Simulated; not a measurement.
Theory: DFT PBE, scalar-relativistic, plane waves, PAW. All cells share a 420 eV cutoff and Γ-centred k meshes spaced at most about 0.3 Å⁻¹ (about 0.25 or finer for metals, 2π included). No spin polarisation.

Each guess is relaxed in cell and atoms at zero pressure, on a coarse mesh first where it starts far from rest and then on a converged one. The steps can't lower the symmetry of the start, but it can rise. Energies are static (0 K, no zero-point motion).

Two unrelaxed guesses for GaB3Sb4:

Guess 1.

```
CELL_PARAMETERS angstrom
3.84134 0.00000 0.00000
-1.92067 3.32670 0.00000
0.00000 0.00000 12.68374
ATOMIC_POSITIONS crystal
Ga 0.66667 0.33333 0.25034
B 0.66667 0.33333 0.75034
B 0.33333 0.66667 0.00034
B 0.33333 0.66667 0.50034
Sb 0.66667 0.33333 0.43711
Sb 0.66667 0.33333 0.93711
Sb 0.33333 0.66667 0.18711
Sb 0.33333 0.66667 0.68711
```

Guess 2.

```
CELL_PARAMETERS angstrom
3.85537 0.00000 0.00000
0.00000 3.85537 0.00000
0.00000 0.00000 10.90464
ATOMIC_POSITIONS crystal
Ga 0.50000 0.50000 0.50000
B 0.00000 0.00000 0.75000
B 0.50000 0.50000 0.00000
B 0.00000 0.00000 0.25000
Sb 0.50000 0.00000 0.12500
Sb 0.00000 0.50000 0.37500
Sb 0.50000 0.00000 0.62500
Sb 0.00000 0.50000 0.87500
```

Question: Do they relax into the same structure? If not, which is lower?

Answer: No. Guess 2 ends lower, by 30 meV/atom. Guess 1: P3m1 at 20.3 Å³/atom → P3m1 at 20.8 Å³/atom; Guess 2: P-4m2 at 20.3 Å³/atom → P-4m2 at 20.9 Å³/atom. Counting Sb atoms around B and Ga (those within 1.25 times the shortest such distance or 1.15 times the sum of covalent radii), the end of guess 1 and the end of guess 2 both have Ga 4, B 4. End of guess 1. Conventional cell: a = 3.847 Å, c = 12.977 Å. Ga is surrounded by 4 Sb at 2.54–2.65 Å; B on its first site has 4 Sb at 2.30–2.34 Å; Sb on its first site is surrounded by 3 B at 2.34 Å and 1 Ga at 2.65 Å; 5 more sites not described. End of guess 2. Conventional cell: a = 3.866 Å, c = 11.166 Å. Ga is surrounded by 4 Sb at 2.58 Å; around B on a site of symmetry -4m2 lie 4 Sb at 2.32 Å; around Sb on its first site lie 4 B at 2.32 Å; 2 more sites not described.

Ends held by symmetry can be saddle points. Neither end is the lowest form computed: that has Ga and B ordered on zinc blende sites, space group I-42m (No. 121) and lies 5 meV/atom below the better end. Even the lowest of the cells shown lies +0.34 eV/atom against the elements. Spin–orbit coupling, which can matter for Sb, is left out. Some structure types and database cells were kept out of the candidates from the start, so a known form may be missing.
